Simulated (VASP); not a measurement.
# GaP: NMR shieldings and orbital susceptibility

GaP, F-43m (no. 216), 2 atoms in the cell. PBE, GIPAW shieldings; PAW potentials Ga_d_GW, P_GW (PBE set).

## Input

INCAR:
```
SYSTEM = GaP
GGA = PE ; PREC = Accurate
ENCUT = 1000 ; EDIFF = 1E-8
LREAL = .False. ; LASPH = .True.
ALGO = Normal ; NELM = 120
LWAVE = .False. ; LCHARG = .False.
LCHIMAG = .True. ; LNMR_SYM_RED = .True.
NLSPLINE = .True. ; ISMEAR = 0
SIGMA = 0.01 ; KPAR = 2
```

KPOINTS:
```
Automatic mesh
0
Gamma
  14 14 14
  0 0 0
```

POSCAR:
```
GaP
1.0
    0.0000000000      2.7252500000      2.7252500000
    2.7252500000      0.0000000000      2.7252500000
    2.7252500000      2.7252500000      0.0000000000
Ga P
1 1
Direct
    0.0000000000      0.0000000000      0.0000000000
    0.7500000000      0.7500000000      0.7500000000
```

Commands:
```
cat potpaw_PBE.64/Ga_d_GW/POTCAR potpaw_PBE.64/P_GW/POTCAR > POTCAR
mpirun -np 2 vasp_std > vasp.out
```

## Result

- Orbital susceptibility (1e-6 cm³ per mole of cells): -29.8

Absolute shieldings:

| Atoms | Isotropic (ppm) | Span (ppm) |
|---|---|---|
| Ga1 | 1378.6 | 0.0 |
| P1 | 374.0 | 0.0 |

Two forms of the response, pGv and vGv, give -29.8 and -26.2 x 10^-6 cm³/mol for the orbital susceptibility of the cell.

The shieldings include the G = 0 term, which follows from the susceptibility (pGv form unless LVGVAPPL = T).

Limits: The pGv and vGv forms of the susceptibility differ by more than 5 %, and the shieldings take over part of that uncertainty through the G = 0 term.

VASP 6.6.1 took 2071 s on 2 cores (Intel Xeon Platinum 8488C (Sapphire Rapids)), a shared host.
